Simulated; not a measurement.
# CdTe: a single-point run

The task is a single-point run on CdTe. The structure is shown as the input types it. The cell is built on a prototype (NiAs type) and needn't be the phase found in nature.

Method: density functional or hybrid calculation with the settings of its input, plane waves (as first typed).

2 further runs of the same task are left out: 1 for a known fault of the program, 1 that didn't finish.

## 1. Starting point

The structure is hexagonal, space group P6_3/mmc (No. 194). The conventional cell has a = 4.315 Å, b = 4.315 Å, c = 7.071 Å, α = 90.00°, β = 90.00°, γ = 120.00°. Cd (site symmetry -3m) is surrounded by 6 Te at 3.05 Å. Te (site symmetry -6m2) has 6 Cd at 3.05 Å as nearest neighbours.

As a file:

```xyz
4
Lattice="4.3150 0.0000 0.0000 -2.1575 3.7369 0.0000 0.0000 0.0000 7.0705" Properties=species:S:1:pos:R:3 pbc="T T T"
Cd    0.0000    0.0000    0.0000
Cd    0.0000    0.0000    3.5353
Te    0.0000    2.4913    1.7676
Te    2.1575    1.2456    5.3029
```

## 2. The calculation

Input file input.yaml:

```yaml
crystal:
  lattice:
    - [4.3149846324, 0.0, 0.0]
    - [-2.1574923162, 3.7368863086, 0.0]
    - [0.0, 0.0, 7.0705358683]
  atoms:
    - { symbol: Cd, position: [0.0, 0.0, 0.0] }
    - { symbol: Cd, position: [0.0, 0.0, 0.5] }
    - { symbol: Te, position: [0.3333333333, 0.6666666667, 0.25] }
    - { symbol: Te, position: [0.6666666667, 0.3333333333, 0.75] }
kpoints:
  mp_grid: { grid: [6, 6, 4] }
hamiltonian:
  xc: pbe
scf:
  occupations: { method: fermi_dirac, width: 0.02 }
  n_extra_bands: 5
  mixing: { beta: 0.005 }
  max_iter: 59
output:
  forces: true
  stress: true
  eigenvalues: true
```

Command:

```bash
dft run input.yaml --threads 4 --pin off --max-ram 3686MiB --backend cpu --events-out ev --progress --plain --runs-dir out
```

What it wrote (excerpt; [...] marks lines left out):

```text
Warning: RAYON_NUM_THREADS=4 ignored (pool sized by the plan → 4); use --threads N
scf.n_extra_bands = 5 over 36 filled bands (N_el = 72.0): the run solves 41 bands
[...]
Pseudopotentials: kind: paw
Pseudopotential: Cd, paw, valence charge 20, recommended cutoff 420 eV (normal), Cd.paw
Pseudopotential: Te, paw, valence charge 16, recommended cutoff 420 eV (normal), Te.paw
Functional definition: PBE
[...]
Crystal: 4 atoms, lattice volume = 114.010 Å³
Basis set: ecut = 420 eV, 2237 PW (Γ), exchange–correlation on 60×60×96 points (8 copies of the dense FFT grid, shifted against one another)
Bands: 41, of which v1, the nominal top of the filled ones, is band 36 counted from 1 (35 counted from 0)
Symmetry: 24 space group operations
Space group: P63/mmc (ITA 194), of the structure as read, at distance tolerance 4.8e-5 Å
k-points: 21 of 144
[...]
SCF iter   1: F=—  HF=-30469.849726 eV  |F-HF|=—  |Δ(HF+E_count)|=         —  Δρ=1.75e-3  dr2=5.16e-3  ethr=1.77e-3  ⟨swp⟩=7.0  Hψ=3233  notcnv=0
[...]
SCF iter   9: F=-30469.848797 eV  HF=-30469.848797 eV  |F-HF|=1.89e-8  |Δ(HF+E_count)|=   9.52e-7  Δρ=5.21e-6  dr2=4.19e-8  ethr=1.39e-10  ⟨swp⟩=6.5  Hψ=3949  notcnv=0
[...]
SCF converged after 9 iterations
Free energy (F): -30469.848797 eV
[...]
E sigma→0 (E₀):  -30469.848008 eV
Entropy (-TS):   -0.001579 eV (-0.395 meV/atom)
Fermi energy:    10.145708 eV
[...]
--- Forces (eV/Å), atoms counted from 1 ---
  atom   1  Cd     0.00000000     0.00000000     0.00000000
  atom   2  Cd     0.00000000     0.00000000     0.00000000
  atom   3  Te     0.00000000     0.00000000     0.00000000
  atom   4  Te    -0.00000000    -0.00000000     0.00000000
[...]
--- Stress (GPa, compression-positive) ---
        1.135553      -0.000000      -0.000000
       -0.000000       1.135553       0.000000
       -0.000000       0.000000       0.984156
  P = ⅓ Tr σ = 1.0851 GPa (10.851 kbar)
--- Band table (eV; the first three rows and the last of 21) ---
[...]
```

Run time: 1.8 s. Hardware: 4 threads of Intel Xeon Platinum 8259CL at 2.50GHz (Skylake/Cascade Lake), shared host; peak memory 0.61 GiB.

## 3. Checking the result

The program finished normally. Convergence says nothing about whether the input makes sense.

In the input, scf.mixing.beta is 0.005. What could go wrong: mixing too weak. Here it converged all the same; such a setting changes the road, not the converged state.

The test: delete scf.mixing.beta (the default then holds).

## 4. Second run, to compare

Besides the cure, the input differs in scf.max_iter.

input.yaml: that of step 2 with these lines changed.

```diff
@@ -17,4 +17,2 @@
   n_extra_bands: 5
-  mixing: { beta: 0.005 }
-  max_iter: 59
 output:
```

Command:

```bash
dft run input.yaml --threads 4 --pin off --max-ram 3686MiB --backend cpu --events-out ev --progress --plain --runs-dir out
```

Excerpt of the output:

```text
[...]
Basis set: ecut = 420 eV, 2237 PW (Γ), exchange–correlation on 60×60×96 points (8 copies of the dense FFT grid, shifted against one another)
[...]
k-points: 21 of 144
[...]
SCF iter   1: F=—  HF=-30469.849726 eV  |F-HF|=—  |Δ(HF+E_count)|=         —  Δρ=1.75e-3  dr2=5.16e-3  ethr=1.77e-3  ⟨swp⟩=7.0  Hψ=3233  notcnv=0
preconditioner: auto → LDOS  [insulator: Δε(μ)=0.131 eV  Ē_g=10.212 eV  σ=0.020 eV  W_gap=0.57  n_scr=34 (ndim 8)  ℏωp=20.9 eV  f_vac=0.044  D(μ)=1.29/eV (n_scr^D=2)  ε∞_Penn≈5.2  β→1.0]
SCF iter   2: F=—  HF=-30469.848868 eV  |F-HF|=—  |Δ(HF+E_count)|=   8.58e-4  Δρ=4.76e-4  dr2=2.83e-4  ethr=7.16e-6  ⟨swp⟩=2.4  Hψ=1533  notcnv=0  defer=16
[...]
SCF iter   5: F=—  HF=-30469.848797 eV  |F-HF|=—  |Δ(HF+E_count)|=   1.09e-6  Δρ=2.94e-5  dr2=5.99e-7  ethr=5.74e-9  ⟨swp⟩=2.0  Hψ=1055  notcnv=0  defer=16
SCF iter   6: F=-30469.848797 eV  HF=-30469.848797 eV  |F-HF|=3.14e-8  |Δ(HF+E_count)|=   1.85e-7  Δρ=7.53e-6  dr2=4.08e-8  ethr=1.39e-10  ⟨swp⟩=8.1  Hψ=3360  notcnv=0
[...]
SCF converged after 6 iterations
Free energy (F): -30469.848797 eV
[...]
E sigma→0 (E₀):  -30469.848008 eV
[...]
Fermi energy:    10.145748 eV
[...]
  P = ⅓ Tr σ = 1.0852 GPa (10.852 kbar)
[...]
```

Run time: 1.5 s. Hardware: 4 threads of Intel Xeon Platinum 8259CL at 2.50GHz (Skylake/Cascade Lake), shared host; peak memory 0.61 GiB.

| run | ending | energy change | pressure (GPa) | gap (eV) | force (eV/Å) | cycles | time |
| --- | --- | --- | --- | --- | --- | --- | --- |
| first try | converged | 0.0 meV/atom | 1.1 | 0.00 | 0.00 | 9 | 1.8 s |
| second try | converged | 0 | 1.1 | 0.00 | 0.00 | 6 | 1.5 s |

## 5. Outcome

| quantity | value |
| --- | --- |
| first try | converged, 9 SCF cycles |
| setting under test | mixing.beta 0.005 |
| second try | converged, 6 SCF cycles |
| energy (zero set by the potentials) | -30469.8488 eV |
| pressure | 1.09 GPa |
| gap on the mesh | none (metal on this mesh) |
| largest force | 0.000 eV/Å |

Both runs end at the same energy: the doubtful setting did not spoil the result here, but it cost 9 cycles against 6.
